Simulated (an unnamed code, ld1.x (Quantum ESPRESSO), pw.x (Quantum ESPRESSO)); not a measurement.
From atom to crystal: PAW potential for lithium

```json
{
  "Element": "Li",
  "Generator": "ld1.x (Quantum ESPRESSO) 7.5",
  "Type": "PAW",
  "Functional": "LDA (PW92)",
  "Relativity": "scalar-relativistic",
  "Frozen core": "none",
  "Valence charge": "3",
  "Reference configuration": "1s2 2s1 2p0",
  "Partial waves": "1s (bound): rcut 1.00, rcutus 1.10 bohr; 2s (bound): rcut 1.00, rcutus 1.10 bohr; 2p (bound, empty): rcut 3.60, rcutus 4.70 bohr; 2p channel at 1.25 Ry: rcut 3.60, rcutus 4.70 bohr; 3d channel at 0.1 Ry: rcut 3.55, rcutus 4.05 bohr",
  "Local potential": "all-electron potential smoothed inside 3.80 bohr (lloc = -1)",
  "Core correction": "none",
  "Augmentation charge": "PSQ, inside the norm-conserving radii"
}
```

Atomic tests: cutoffs needed: 50 Ry and 70 Ry (the cutoffs (Ry, on a coarse ladder) from which the occupation-weighted sum of valence levels, in a spherical-Bessel basis at the reference potential, stays within 10 and 1 mRy of its value at 400 Ry); ghost test: no extra level below or beside the all-electron valence levels (s, p, d, f tested) (spherical-Bessel basis up to 400 Ry, 20 bohr box); configuration tests: test run stopped at test 6 of 6 (negative rho), 5 before it not solved.

Crystal test: bcc Li in pw.x 7.5, no spin, 14³ k-points, Fermi–Dirac smearing 0.01 Ry, cutoffs 85/680 Ry. The reference is all-electron LAPW (unnamed code) with the same functional, mesh and smearing; V0 and B0 come from Birch–Murnaghan fits to the pressures at five volumes. Errors are pseudo minus all-electron; Δ is the rms difference of the E(V) curves that follow from these fits, minima aligned, over ±6 % about the mean V0. Mesh and smearing are coarse, so the numbers serve the comparison and aren't converged zero-temperature values; the lattice is a test structure that the element need not adopt.

```
V (Å³/atom)  P all-electron (GPa)  P pseudo (GPa)
     18.133                  0.82           -2.46
     18.610                  0.38           -2.36
     19.087                 -0.02           -2.30
     19.564                 -0.37           -2.27
     20.041                 -0.69           -2.27
```

All-electron: a0 = 3.366 Å (V0 = 19.06 Å³/atom), B0 = 15.0 GPa.

Pseudopotential: mean pressure error (GPa): -2.36. The pressure does not cross zero within the volumes sampled, so no fit is given. The largest radius (4.70 bohr) exceeds half the bond length (2.76 bohr), so the spheres overlap, which is one possible source of error among others. This is a poor potential for the solid. The pseudo pressure rises with volume over the whole range, a mechanical instability. Atomic configuration tests: test run stopped at test 6 of 6 (negative rho), 5 before it not solved.

At the middle volume, how do free energy and pressure move when the wave cutoff is lowered (ecutrho held at 680 Ry)?

```json
{"cutoff (Ry)": "38", "shift of F (meV/atom)": "+413.8", "shift of P (GPa)": "-7.39"}
{"cutoff (Ry)": "51", "shift of F (meV/atom)": "+101.9", "shift of P (GPa)": "-2.31"}
{"cutoff (Ry)": "68", "shift of F (meV/atom)": "+13.4", "shift of P (GPa)": "-0.57"}
```

Input at the middle volume:

```
&control
  calculation='scf', prefix='x', pseudo_dir='./', outdir='./tmp', tstress=.true., disk_io='low'
/
&system
  ibrav=0, nat=1, ntyp=1, ecutwfc=85, ecutrho=680, nbnd=8,
  occupations='smearing', smearing='fd', degauss=0.01
/
&electrons
  conv_thr=1e-09, mixing_beta=0.4, electron_maxstep=70
/
ATOMIC_SPECIES
Li 1.0 Li.UPF
CELL_PARAMETERS angstrom
  -1.68354952 1.68354952 1.68354952
  1.68354952 -1.68354952 1.68354952
  1.68354952 1.68354952 -1.68354952
ATOMIC_POSITIONS crystal
Li 0.0000 0.0000 0.0000
K_POINTS automatic
14 14 14 0 0 0
```

```bash
pw.x < Li.scf.in > Li.scf.out
```

Lines of the output:

```
Message from routine setup:
     using ibrav=0 with symmetry is DISCOURAGED, use correct ibrav instead
     lattice parameter (alat)  =       5.5104  a.u.
     unit-cell volume          =     128.8055 (a.u.)^3
     number of electrons       =         3.00
     number of Kohn-Sham states=            8
     kinetic-energy cutoff     =      85.0000  Ry
     charge density cutoff     =     680.0000  Ry
     scf convergence threshold =      1.0E-09
     Exchange-correlation= SLA  PW   NOGX NOGC
     number of k points=   104  Fermi-Dirac smearing, width (Ry)=  0.0100
     iteration #  1     ecut=    85.00 Ry     beta= 0.40
     total energy              =     -14.81809041 Ry
     estimated scf accuracy    <       0.00164168 Ry
     iteration #  2     ecut=    85.00 Ry     beta= 0.40
     total energy              =     -14.82251547 Ry
     estimated scf accuracy    <       0.00062815 Ry
     iteration #  3     ecut=    85.00 Ry     beta= 0.40
     total energy              =     -14.82257734 Ry
     estimated scf accuracy    <       0.00000047 Ry
     iteration #  4     ecut=    85.00 Ry     beta= 0.40
     total energy              =     -14.82257848 Ry
     estimated scf accuracy    <       0.00000007 Ry
     iteration #  5     ecut=    85.00 Ry     beta= 0.40
     total energy              =     -14.82257851 Ry
     estimated scf accuracy    <          1.9E-09 Ry
     iteration #  6     ecut=    85.00 Ry     beta= 0.40
     the Fermi energy is     0.8079 ev
!    total energy              =     -14.82257851 Ry
     estimated scf accuracy    <          3.6E-10 Ry
     smearing contrib. (-TS)   =      -0.00217802 Ry
     convergence has been achieved in   6 iterations
          total   stress  (Ry/bohr**3)                   (kbar)     P=      -23.01
```

The run at the middle volume (104 k-points, 6 iterations) took about 22 s on one core of a shared host (Neoverse-V1, 32 threads, 247 GiB, load 27).
